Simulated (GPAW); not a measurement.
As:

```
As
1.0
     4.56640    0.00000    0.00000
    -2.28320    3.95462    0.00000
     0.00000    0.00000    2.83374
As
2
Cartesian
  0.0000 2.6364 0.0000
  2.2832 1.3182 0.0000
```

The cell was built by a generator and needn't be a form met in nature.

* Program: GPAW 26.7.0
* Task: relaxation of cell and atoms
* Functional: revPBE
* Potentials or basis: the program's PAW data sets (release 1.2.1) made for this functional
* Cutoff: 600 eV
* Basis: pw
* k mesh: 6 × 6 × 8
* Occupations: fermi-dirac, width 0.05 eV
* Spin: no spin polarisation

At the start: pressure 0.8 GPa; volume 25.59 Å³/atom.

Question: Where does the relaxation end?

Answer: Over 6 steps the energy falls by 7.3 meV/atom and the volume is 25.82 Å³/atom (+0.9 %); space group P6/mmm (No. 191, to 0.05 Å).

Step by step:
```csv
step,energy change (eV),largest force (eV/Å),pressure (GPa),volume (Å³)
1,0.0000,0.0000,0.83,51.17
2,-0.0054,0.0000,0.57,51.32
3,-0.0146,0.0000,-0.19,51.81
4,-0.0146,0.0000,-0.11,51.74
5,-0.0146,0.0000,-0.08,51.72
6,-0.0147,0.0000,0.00,51.64
```

Final structure:
```
As
1.0
     4.61657    0.00000    0.00000
    -2.30829    3.99807    0.00000
     0.00000    0.00000    2.79777
As
2
Direct
  0.33333 0.66667 0.00000
  0.66666 0.33334 0.00000
```

Caveat: the real-space grid changes only in steps as the cell moves.

The revPBE cell relaxation behind this (2 atoms in its input) took 99 s of wall time on one thread of Arm Neoverse V2. The host was shared with other jobs, which can slow a run.
